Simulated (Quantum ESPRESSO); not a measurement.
# NaVMo (C2) in Quantum ESPRESSO: single point with PBE+U

Aim: the single point of NaVMo with PBE+U.

All numbers are computed with Quantum ESPRESSO 7.5; they aren't measurements. Logs are shortened: lines on timing, memory, paths and dates and some standing lists are left out, and cuts for length are marked.

### Step 1. Starting point

The structure is monoclinic, space group C2 (No. 5). Conventional cell: a = 5.456 Å, b = 4.815 Å, c = 4.939 Å, α = 90.00°, β = 111.29°, γ = 90.00°. Around Na (site symmetry 2) lie 4 Mo at 2.38 to 2.73 Å. V (site symmetry 2) has 2 Mo at 2.52 Å as nearest neighbours. Around Mo (site symmetry 2) lie 4 Na at 2.38 to 2.73 Å and 2 V at 2.52 Å.

The cell was built by a generator and needn't be a form met in nature.

### Step 2. Single point, PBE+U, collinear spin, ferromagnetic start

File pw.in:

```
&CONTROL
  calculation = 'scf'
  prefix = 'pwscf'
  outdir = './tmp'
  pseudo_dir = './pseudo'
  tprnfor = .true.
  tstress = .true.
  disk_io = 'low'
/
&SYSTEM
  ibrav = 0
  A = 3.63858694
  nat = 3
  ntyp = 3
  ecutwfc = 45
  ecutrho = 360
  nbnd = 29
  input_dft = 'pbe'
  occupations = 'smearing'
  smearing = 'mp'
  degauss = 0.00734986
  nspin = 2
  starting_magnetization(1) = 0
  starting_magnetization(2) = 0.1538
  starting_magnetization(3) = 0.0714
/
&ELECTRONS
  conv_thr = 6d-10
  electron_maxstep = 120
  mixing_beta = 0.3
/
ATOMIC_SPECIES
Na    22.9898 na_pbesol_v1.5.uspp.F.UPF
V     50.9415 v_pbesol_v1.4.uspp.F.UPF
Mo    95.9500 mo_pbesol_v1.uspp.F.UPF
CELL_PARAMETERS alat
   0.7497533699   -0.6617173754    0.0000000000
   0.7497533699    0.6617173754    0.0000000000
  -0.4929674870    0.0000000000    1.2647775925
ATOMIC_POSITIONS alat
Na     0.5032696264    0.4281232939    0.6323887962
V      0.7497533699   -0.1013059127    0.0000000000
Mo     0.5032696264   -0.2398790996    0.6323887962
K_POINTS automatic
8 8 6 0 0 0
HUBBARD {ortho-atomic}
U V-3d 4.0
U Mo-4d 7.0
```

File pp_density.in:

```
&INPUTPP
  prefix = 'pwscf'
  outdir = './tmp'
  filplot = 'density.dat'
  plot_num = 0
/
&PLOT
  nfile = 1
  filepp(1) = 'density.dat'
  iflag = 3
  output_format = 6
  fileout = 'density.cube'
/
```

File pp_potential.in:

```
&INPUTPP
  prefix = 'pwscf'
  outdir = './tmp'
  filplot = 'potential.dat'
  plot_num = 11
/
&PLOT
  nfile = 1
  filepp(1) = 'potential.dat'
  iflag = 3
  output_format = 6
  fileout = 'potential.cube'
/
```

File pp_spin.in:

```
&INPUTPP
  prefix = 'pwscf'
  outdir = './tmp'
  filplot = 'spin.dat'
  plot_num = 6
/
&PLOT
  nfile = 1
  filepp(1) = 'spin.dat'
  iflag = 3
  output_format = 6
  fileout = 'spin.cube'
/
```

Potentials or basis: GBRV 1.5 PBEsol.

Command:

```
$ OMP_NUM_THREADS=1 pw.x -in pw.in > pw.out
$ OMP_NUM_THREADS=1 pp.x -in pp_density.in > pp_density.out
$ OMP_NUM_THREADS=1 pp.x -in pp_potential.in > pp_potential.out
$ OMP_NUM_THREADS=1 pp.x -in pp_spin.in > pp_spin.out
```

pw.out:

```text
This program is part of the open-source Quantum ESPRESSO suite
     for quantum simulation of materials; please cite
         "P. Giannozzi et al., J. Phys.:Condens. Matter 21 395502 (2009);
         "P. Giannozzi et al., J. Phys.:Condens. Matter 29 465901 (2017);
         "P. Giannozzi et al., J. Chem. Phys. 152 154105 (2020);
     in publications or presentations arising from this work. More details at

     IMPORTANT: XC functional enforced from input :
     Exchange-correlation= PBE
                           (   1   4   3   4   0   0   0)
     Any further DFT definition will be discarded
     Please, verify this is what you really want

     Message from routine setup:
     using ibrav=0 with symmetry is DISCOURAGED, use correct ibrav instead

     G-vector sticks info
     --------------------
     sticks:   dense  smooth     PW     G-vecs:    dense   smooth      PW
     Sum        1345     673    219                47045    16615    2979

     Using Slab Decomposition

     bravais-lattice index     =            0
     lattice parameter (alat)  =       6.8759  a.u.
     unit-cell volume          =     407.9717 (a.u.)^3
     number of atoms/cell      =            3
     number of atomic types    =            3
     number of electrons       =        36.00
     number of Kohn-Sham states=           29
     kinetic-energy cutoff     =      45.0000  Ry
     charge density cutoff     =     360.0000  Ry
     scf convergence threshold =      6.0E-10
     mixing beta               =       0.3000
     number of iterations used =            8  plain     mixing
     Exchange-correlation= PBE
                           (   1   4   3   4   0   0   0)
     Hubbard projectors: ortho-atomic
     Hubbard parameters of DFT+U (Dudarev formulation) in eV:
     U(V-3d) =  4.0000
     U(Mo-4d) =  7.0000

     Internal variables: lda_plus_u =T, lda_plus_u_kind = 0

     Internal variables: orbital_resolved =F, hub_pot_fix =F, apply_U = F

     celldm(1)=   6.875933  celldm(2)=   0.000000  celldm(3)=   0.000000
     celldm(4)=   0.000000  celldm(5)=   0.000000  celldm(6)=   0.000000

     crystal axes: (cart. coord. in units of alat)
               a(1) = (   0.749753  -0.661717   0.000000 )
               a(2) = (   0.749753   0.661717   0.000000 )
               a(3) = (  -0.492967   0.000000   1.264778 )

     reciprocal axes: (cart. coord. in units 2 pi/alat)
               b(1) = (  0.666886 -0.755610  0.259930 )
               b(2) = (  0.666886  0.755610  0.259930 )
               b(3) = ( -0.000000  0.000000  0.790653 )

     PseudoPot. # 1 for Na read from file:
     na_pbesol_v1.5.uspp.F.UPF
     Pseudo is Ultrasoft, Zval =  9.0
     Generated by new atomic code, or converted to UPF format
     Using radial grid of  819 points,  5 beta functions with:
                l(1) =   0
                l(2) =   0
                l(3) =   1
                l(4) =   1
                l(5) =   2
     Q(r) pseudized with  8 coefficients,  rinner =    1.250   1.250   1.250
                                                       1.250   1.250

     PseudoPot. # 2 for V  read from file:
     v_pbesol_v1.4.uspp.F.UPF
     Pseudo is Ultrasoft + core correction, Zval = 13.0
     Generated by new atomic code, or converted to UPF format
     Using radial grid of  853 points,  6 beta functions with:
                l(1) =   0
                l(2) =   0
                l(3) =   1
                l(4) =   1
                l(5) =   2
                l(6) =   2
     Q(r) pseudized with  8 coefficients,  rinner =    1.100   1.100   1.100
                                                       1.100   1.100

     PseudoPot. # 3 for Mo read from file:
     mo_pbesol_v1.uspp.F.UPF
     Pseudo is Ultrasoft + core correction, Zval = 14.0
     Generated by new atomic code, or converted to UPF format
     Using radial grid of  889 points,  6 beta functions with:
                l(1) =   0
                l(2) =   0
                l(3) =   1
                l(4) =   1
                l(5) =   2
                l(6) =   2
     Q(r) pseudized with  6 coefficients,  rinner =    1.000   1.000   1.000
                                                       1.000   1.000

     atomic species   valence    mass     pseudopotential
     Na                9.00    22.98980     Na( 1.00)
     V                13.00    50.94150     V ( 1.00)
     Mo               14.00    95.95000     Mo( 1.00)

     Starting magnetic structure
     atomic species   magnetization
     Na              0.000
     V               0.154
     Mo              0.071

      2 Sym. Ops. (no inversion) found

   Cartesian axes

     site n.     atom                  positions (alat units)
         1        Na     tau(   1) = (   0.5032696   0.4281233   0.6323888  )
         2        V      tau(   2) = (   0.7497534  -0.1013059   0.0000000  )
         3        Mo     tau(   3) = (   0.5032696  -0.2398791   0.6323888  )

     number of k points=   114  Methfessel-Paxton smearing, width (Ry)=  0.0073

     Number of k-points >= 100: set verbosity='high' to print them.

     Dense  grid:    47045 G-vectors     FFT dimensions: (  45,  45,  60)

     Smooth grid:    16615 G-vectors     FFT dimensions: (  30,  30,  40)

     Check: negative core charge=   -0.000002
     Generating pointlists ...
     new r_m :   0.2704 (alat units)  1.8590 (a.u.) for type    1
     new r_m :   0.2858 (alat units)  1.9648 (a.u.) for type    2
     new r_m :   0.2704 (alat units)  1.8590 (a.u.) for type    3

     Initial potential from superposition of free atoms

     starting charge      35.9915, renormalised to      36.0000

     negative rho (up, down):  3.694E-04 2.698E-04

     STARTING HUBBARD OCCUPATIONS:

     =================== HUBBARD OCCUPATIONS ===================
     ------------------------ ATOM    2 ------------------------
     Tr[ns(  2)] (up, down, total) =   3.00000  0.00000  3.00000
     Atomic magnetic moment for atom   2 =   3.00000
     SPIN  1
     eigenvalues:
       0.600  0.600  0.600  0.600  0.600
     eigenvectors (columns):
       1.000  0.000  0.000  0.000  0.000
       0.000  1.000  0.000  0.000  0.000
       0.000  0.000  1.000  0.000  0.000
       0.000  0.000  0.000  1.000  0.000
       0.000  0.000  0.000  0.000  1.000
     occupation matrix ns (before diag.):
       0.600  0.000  0.000  0.000  0.000
       0.000  0.600  0.000  0.000  0.000
       0.000  0.000  0.600  0.000  0.000
       0.000  0.000  0.000  0.600  0.000
       0.000  0.000  0.000  0.000  0.600
     SPIN  2
     eigenvalues:
       0.000  0.000  0.000  0.000  0.000
     eigenvectors (columns):
[... 27 lines left out ...]
       0.000  0.000  0.000  0.800  0.000
       0.000  0.000  0.000  0.000  0.800
     SPIN  2
     eigenvalues:
       0.000  0.000  0.000  0.000  0.000
     eigenvectors (columns):
       1.000  0.000  0.000  0.000  0.000
       0.000  1.000  0.000  0.000  0.000
       0.000  0.000  1.000  0.000  0.000
       0.000  0.000  0.000  1.000  0.000
       0.000  0.000  0.000  0.000  1.000
     occupation matrix ns (before diag.):
       0.000  0.000  0.000  0.000  0.000
       0.000  0.000  0.000  0.000  0.000
       0.000  0.000  0.000  0.000  0.000
       0.000  0.000  0.000  0.000  0.000
       0.000  0.000  0.000  0.000  0.000

     Number of occupied Hubbard levels =    7.0000

     Atomic wfc used for Hubbard projectors are orthogonalized

     Starting wfcs are   28 randomized atomic wfcs +    1 random wfcs

     Self-consistent Calculation

     iteration #  1     ecut=    45.00 Ry     beta= 0.30
     Davidson diagonalization with overlap
     ethr =  1.00E-02,  avg # of iterations =  4.9

     =================== HUBBARD OCCUPATIONS ===================
     ------------------------ ATOM    2 ------------------------
     Tr[ns(  2)] (up, down, total) =   4.06175  0.13817  4.19992
     Atomic magnetic moment for atom   2 =   3.92358
     SPIN  1
     eigenvalues:
       0.701  0.782  0.788  0.826  0.964
     eigenvectors (columns):
       0.670  0.736  0.000 -0.000 -0.093
      -0.600  0.612  0.000 -0.000  0.516
      -0.000  0.000 -0.025  1.000 -0.000
      -0.436  0.290  0.000 -0.000 -0.852
      -0.000 -0.000  1.000  0.025  0.000
     occupation matrix ns (before diag.):
       0.747  0.024  0.000  0.038  0.000
       0.024  0.801 -0.000 -0.101  0.000
       0.000 -0.000  0.826  0.000  0.001
       0.038 -0.101  0.000  0.899 -0.000
       0.000  0.000  0.001 -0.000  0.788
     SPIN  2
     eigenvalues:
       0.008  0.010  0.026  0.032  0.062
     eigenvectors (columns):
[... 27 lines left out ...]
       0.008 -0.018  0.000  0.984 -0.000
       0.000  0.000 -0.008 -0.000  0.953
     SPIN  2
     eigenvalues:
       0.023  0.034  0.035  0.062  0.088
     eigenvectors (columns):
       0.299 -0.000  0.709  0.000 -0.639
      -0.522  0.000 -0.439 -0.000 -0.731
      -0.000 -0.667 -0.000  0.745 -0.000
       0.799  0.000 -0.552 -0.000 -0.239
       0.000  0.745  0.000  0.667 -0.000
     occupation matrix ns (before diag.):
       0.056  0.026  0.000  0.005  0.000
       0.026  0.060 -0.000  0.014  0.000
       0.000 -0.000  0.050 -0.000  0.014
       0.005  0.014 -0.000  0.030 -0.000
       0.000  0.000  0.014 -0.000  0.047

     Number of occupied Hubbard levels =    9.1780

     Threshold (ethr) on eigenvalues was too large:
     Diagonalizing with lowered threshold

     Davidson diagonalization with overlap
     ethr =  8.97E-04,  avg # of iterations =  1.0

     negative rho (up, down):  1.137E-04 5.707E-04

     total energy              =    -378.89237805 Ry
     estimated scf accuracy    <       0.31953660 Ry

     total magnetization       =     8.44 Bohr mag/cell
     absolute magnetization    =     8.44 Bohr mag/cell
[... 673 lines left out ...]
     iteration # 58     ecut=    45.00 Ry     beta= 0.30
     Davidson diagonalization with overlap
     ethr =  3.14E-11,  avg # of iterations =  2.5

     negative rho (up, down):  0.000E+00 5.769E-03

     Magnetic moment per site  (integrated on atomic sphere of radius R)
     atom   1 (R=0.270)  charge=  8.1513  magn=  0.0905
     atom   2 (R=0.286)  charge= 11.1457  magn=  3.0077
     atom   3 (R=0.270)  charge= 10.9178  magn=  3.0973

     End of self-consistent calculation

     =================== HUBBARD OCCUPATIONS ===================
     ------------------------ ATOM    2 ------------------------
     Tr[ns(  2)] (up, down, total) =   3.75796  0.07577  3.83372
     Atomic magnetic moment for atom   2 =   3.68219
     SPIN  1
     eigenvalues:
       0.065  0.892  0.902  0.940  0.959
     eigenvectors (columns):
       0.280  0.925  0.000  0.000  0.257
      -0.464  0.364  0.000 -0.000 -0.807
      -0.000  0.000 -0.914  0.406 -0.000
      -0.840  0.107  0.000  0.000  0.531
      -0.000 -0.000  0.406  0.914 -0.000
     occupation matrix ns (before diag.):
       0.832  0.094  0.000  0.204  0.000
       0.094  0.757 -0.000 -0.351  0.000
       0.000 -0.000  0.908 -0.000  0.014
       0.204 -0.351 -0.000  0.327 -0.000
       0.000  0.000  0.014 -0.000  0.934
     SPIN  2
     eigenvalues:
       0.010  0.012  0.013  0.019  0.022
     eigenvectors (columns):
[... 27 lines left out ...]
       0.005 -0.006 -0.000  0.988 -0.000
       0.000  0.000 -0.000 -0.000  0.967
     SPIN  2
     eigenvalues:
       0.017  0.021  0.023  0.028  0.032
     eigenvectors (columns):
       0.200  0.864 -0.000 -0.461  0.000
       0.322 -0.503  0.000 -0.802  0.000
      -0.000 -0.000 -0.971  0.000  0.241
      -0.925  0.012  0.000 -0.379 -0.000
      -0.000 -0.000  0.241  0.000  0.971
     occupation matrix ns (before diag.):
       0.023  0.002  0.000  0.002  0.000
       0.002  0.025 -0.000  0.003  0.000
       0.000 -0.000  0.023 -0.000  0.002
       0.002  0.003 -0.000  0.019 -0.000
       0.000  0.000  0.002 -0.000  0.032

     Number of occupied Hubbard levels =    8.8014

     Number of k-points >= 100: set verbosity='high' to print the bands.

     the Fermi energy is    10.9651 ev

!    total energy              =    -379.07327132 Ry
     estimated scf accuracy    <          4.1E-10 Ry
     smearing contrib. (-TS)   =      -0.00003542 Ry
     internal energy E=F+TS    =    -379.07323590 Ry

     The total energy is F=E-TS. E is the sum of the following terms:
     one-electron contribution =    -202.61027686 Ry
     hartree contribution      =     112.47770269 Ry
     xc contribution           =     -54.11562379 Ry
     ewald contribution        =    -234.95473811 Ry
     Hubbard energy            =       0.12970017 Ry

     total magnetization       =     8.73 Bohr mag/cell
     absolute magnetization    =     8.73 Bohr mag/cell

     convergence has been achieved in  58 iterations

     negative rho (up, down):  0.000E+00 5.769E-03

     Forces acting on atoms (cartesian axes, Ry/au):

     atom    1 type  1   force =    -0.00000000   -0.00572358   -0.00000000
     atom    2 type  2   force =     0.00000000    0.04793513    0.00000000
     atom    3 type  3   force =     0.00000000   -0.04221155   -0.00000000

     Total force =     0.064128     Total SCF correction =     0.000006

     Computing stress (Cartesian axis) and pressure

     negative rho (up, down):  0.000E+00 5.769E-03
          total   stress  (Ry/bohr**3)                   (kbar)     P=      367.19
   0.00175450  -0.00000000  -0.00090663          258.10       -0.00     -133.37
   0.00000000   0.00266217   0.00000000            0.00      391.62        0.00
  -0.00090663  -0.00000000   0.00307167         -133.37       -0.00      451.86

=------------------------------------------------------------------------------=
   JOB DONE.
=------------------------------------------------------------------------------=
```

Wall time 8.2 min (1 thread of AMD EPYC 9R45 (Zen 5), shared host); peak memory 0.49 GiB.

What came out:

* Free energy: -5157.5546 eV
* Pressure: 36.7 GPa
* Largest force: 1.232 eV/Å
* Band gap on the k mesh: none (metal or under the smearing width)
* Net moment: 8.73 μB per cell
* Absolute moment: 8.73 μB per cell
* Site moments: Na +0.09; V +3.01; Mo +3.10 μB
* Valence electrons inside the program's atomic spheres: Na 8.15; V 11.15; Mo 10.92

Forces on the atoms (eV/Å):
```
Na   0.000 -0.147  0.000
V    0.000  1.232  0.000
Mo   0.000 -1.085  0.000
```

Stress tensor (GPa, compression positive):
```
 25.81   0.00 -13.34
  0.00  39.16   0.00
-13.34   0.00  45.19
```

Levels at points of the mesh, in eV from the Fermi level:
Spin up:
| k point | band 20 | band 21 | band 22 | band 23 | band 24 | band 25 |
| --- | --- | --- | --- | --- | --- | --- |
| (0.00, 0.00, 0.00) | -2.10 | -1.40 | -1.35 | 0.55 | 2.39 | 5.24 |
| (0.00, 0.00, -0.50) | -2.60 | -1.80 | -1.61 | -1.16 | 2.08 | 6.16 |
| (0.00, -0.50, 0.00) | -2.01 | -1.54 | -1.26 | -0.34 | 1.50 | 2.23 |
| (0.00, -0.50, -0.50) | -2.08 | -1.53 | -1.02 | -0.38 | 1.15 | 2.41 |
| (-0.50, -0.50, 0.00) | -1.59 | -1.16 | -0.77 | 0.43 | 1.66 | 1.71 |
| (-0.50, -0.50, -0.50) | -1.97 | -1.25 | -0.88 | 0.42 | 2.06 | 2.62 |
Spin down:
| k point | band 11 | band 12 | band 13 | band 14 | band 15 | band 16 | band 17 | band 18 |
| --- | --- | --- | --- | --- | --- | --- | --- | --- |
| (0.00, 0.00, 0.00) | -25.04 | -24.97 | -5.19 | 0.98 | 1.53 | 1.92 | 2.23 | 2.55 |
| (0.00, 0.00, -0.50) | -25.04 | -24.97 | -3.39 | -2.96 | 1.46 | 2.46 | 2.93 | 3.34 |
| (0.00, -0.50, 0.00) | -25.05 | -24.96 | -2.16 | -1.61 | 1.17 | 1.76 | 2.31 | 2.94 |
| (0.00, -0.50, -0.50) | -25.05 | -24.96 | -1.32 | -1.11 | 0.63 | 0.89 | 2.49 | 3.21 |
| (-0.50, -0.50, 0.00) | -25.06 | -24.96 | 0.32 | 0.52 | 0.90 | 1.01 | 1.33 | 2.02 |
| (-0.50, -0.50, -0.50) | -25.06 | -24.96 | -0.13 | 0.39 | 1.34 | 1.56 | 2.75 | 2.76 |

Eigenvalues of the final occupation matrices:
| site | spin | trace | eigenvalues |
| --- | --- | --- | --- |
| V 2 3d | 1 | 3.76 | 0.06 0.89 0.90 0.94 0.96 |
| V 2 3d | 2 | 0.08 | 0.01 0.01 0.01 0.02 0.02 |
| Mo 3 4d | 1 | 4.85 | 0.96 0.96 0.97 0.97 0.99 |
| Mo 3 4d | 2 | 0.12 | 0.02 0.02 0.02 0.03 0.03 |

Caveat: the potentials were made for another functional, which shifts forces and pressure; the pressure on the cell as given is tens of GPa; the U is typed as a test and isn't derived for this compound.
